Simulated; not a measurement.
# Is this CdO structure stable?

The structure comes from a generated guess, relaxed at this level; another structure or a mixture of phases may lie lower.

Computed with DFT PBE, scalar-relativistic, plane waves, PAW. Cutoff 420 eV, Γ-centred 6×12×1 mesh (4-atom cell), Gaussian smearing of 0.02 eV, no spin polarisation.

The sheet is periodic along a and b; c holds vacuum.

```
CELL_PARAMETERS angstrom
6.19809 1.27951 0.00000
-0.64271 3.11416 0.00000
0.00000 0.00000 24.07557
ATOMIC_POSITIONS crystal
Cd 0.00000 0.00000 0.31152
Cd 0.50000 0.00000 0.31152
O 0.25000 0.54656 0.31152
O 0.75000 0.45344 0.31152
```

Formation energies are uncorrected and refer to the elements' standard structures at the same level (O₂ as a molecule).

Question: These tests were run: energy against the elements; phonons at Γ. What do they show?

Answer:

| test | result |
| --- | --- |
| energy against the elements | −0.728 eV/atom |
| phonons at Γ | lowest optical mode 66 cm⁻¹ |

It fails none of these tests. Whether a mixture of other phases lies lower isn't tested here. Phonons away from Γ weren't computed.

The run for the phonons used a 6×12×1 k mesh.

Wall-clock times, where recorded: PBE single point (4 atoms), 11 s; PBE cell relaxation (4 atoms), 2.7 min; PBE phonon run, 9.3 min. They ran on one thread of Intel Xeon 6975P-C (Granite Rapids). This isn't a like-for-like benchmark. The hosts were shared, so the times are rough. The program was a development build.
